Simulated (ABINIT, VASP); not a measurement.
This is a calculation of ZrAs for ABINIT 10.8.3 (patched build). The cell comes from a database or a generator and needn't be the stable form of this composition.

The input run.abi:

```
# Pseudopotentials
pp_dirpath "./"
pseudos "Zr.GGA_PBE-JTH.xml, As.GGA_PBE-JTH.xml"

# Structure
acell 3*1.0
rprim
     5.5719534765     0.0000000000     0.0000000000
    -2.7859767383     4.8254532648     0.0000000000
     0.0000000000     0.0000000000    10.9794642518
ntypat 2
znucl 40 33
natom 2
typat 1 2
xred
     0.0000000000     0.0000000000     0.3886288900
     0.0000000000     0.0000000000     0.9860846100

# Plane-wave basis
ecut 462.593566 eV
pawecutdg 34.0
pawxcdev 0

# k points
kptopt 1
ngkpt 10 10 5
nshiftk 1
shiftk 0.0 0.0 0.0

# Exchange and correlation
ixc 11

# Bands and occupations
nband 18
occopt 3
tsmear 0.00183747

# SCF cycle
nstep 100
tolvrs 1.0e-9

# Output
iomode 3
prtwf 0
prteig 0
prtebands 0
enunit 1
prtden 1
prtvha 1
prtvclmb 1
prtpot 1
```

Potentials or basis: JTH PAW PBE v2.0.

Run with:

```console
$ abinit run.abi > log 2>&1
```

Q: What does the same run look like in VASP 6.6.1? Potentials or basis there: PBE PAW files As, Zr_sv, 520 eV.

A: As run (cutoffs and basis follow the program's own potentials, and thresholds, step limits or extra output files can differ):

Contents of INCAR:

```
SYSTEM = ZrAs
  PREC = Accurate
  ENCUT = 520
  EDIFF = 1E-7
  ISMEAR = -1
  SIGMA = 0.05
  LREAL = .False.
  LASPH = .True.
  NELM = 100
  ALGO = Normal
  ISIF = 2
  LWAVE = .False.
  LCHARG = .False.
  GGA = PE
  NBANDS = 16
```

Contents of KPOINTS:

```
regular mesh
0
Gamma
  10 10 5
  0 0 0
```

POSCAR

```
ZrAs
1.0
    2.9485508000      0.0000000000      0.0000000000
   -1.4742754000      2.5535199000      0.0000000000
    0.0000000000      0.0000000000      5.8100822700
Zr As
1 1
Direct
    0.0000000000      0.0000000000      0.3886288900
    0.0000000000      0.0000000000      0.9860846100
```

Potentials or basis: VASP PAW PBE potentials, release 64 (Zr_sv, As).

Run with:

```bash
$ cat potpaw_PBE.64/Zr_sv/POTCAR potpaw_PBE.64/As/POTCAR > POTCAR
$ mpirun -np 1 vasp_std > vasp.out
```

Both were run:

|  | ABINIT | VASP |
| --- | --- | --- |
| Pressure | 16.1 GPa | 16.2 GPa |
| Largest force | 4.939 eV/Å | 4.953 eV/Å |

The potentials hold 27 and 17 valence electrons a cell.

The cell lies far from this level's equilibrium.

Pressure is positive in compression.

Wall times: PBE single point in ABINIT, 31 s on one thread of Arm Neoverse V1. The hosts were shared, so the times are rough.
